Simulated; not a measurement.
MnBr2:

```
Mn Br
1.0
     0.00000    3.34348    3.34348
     3.34348    0.00000    3.34348
     3.34348    3.34348    0.00000
Mn Br
1 2
Direct
  0.00000 0.00000 0.00000
  0.25000 0.25000 0.25000
  0.75000 0.75000 0.75000
```

The cell comes from a database or a generator and needn't be the stable form of this composition.

Base run:

| Quantity | Value |
| --- | --- |
| Program | unnamed code |
| Functional | r2SCAN |
| Potentials or basis | built-in PAW |
| Cutoff | 500 eV (not typed: the program's choice for these potentials) |
| k mesh | 5 × 5 × 5 |
| Occupations | gaussian, width 0.05 eV |
| Spin | collinear spin, ferromagnetic start |
| Starting moments | [4.0, 0.0, 0.0] μB |
| Hubbard terms | Mn d U = 2 eV |

Its results: pressure 2.7 GPa; site moments Mn +4.69; Br +0.06 μB.

The run is repeated on the same cell with these changes: fixed moment from none to 4 μB. What comes out?

Pressure 0.6 GPa; site moments Mn +4.20; Br -0.16 μB.

Caveats: the magnetic or orbital state may not be the lowest; the PAW data sets come from PBE, with cores solved anew for the run's functional, which leaves a small shift of forces and pressure; the total moment is fixed, so each spin has its own Fermi level (some runs); the thresholds are loose for stress (some runs).

Cost: of two timed runs behind this (r2SCAN+U single point; inputs of 3 atoms), the shorter needed 8.1 s of wall time and the longer 31 s, on 2 threads of Arm Neoverse V1. Launch command: `dft run input.yaml --threads 2 --pin off --max-ram 5632MiB --backend cpu --events-out ev --progress --plain --runs-dir out`. The hosts were shared with other jobs. The program was a development build.
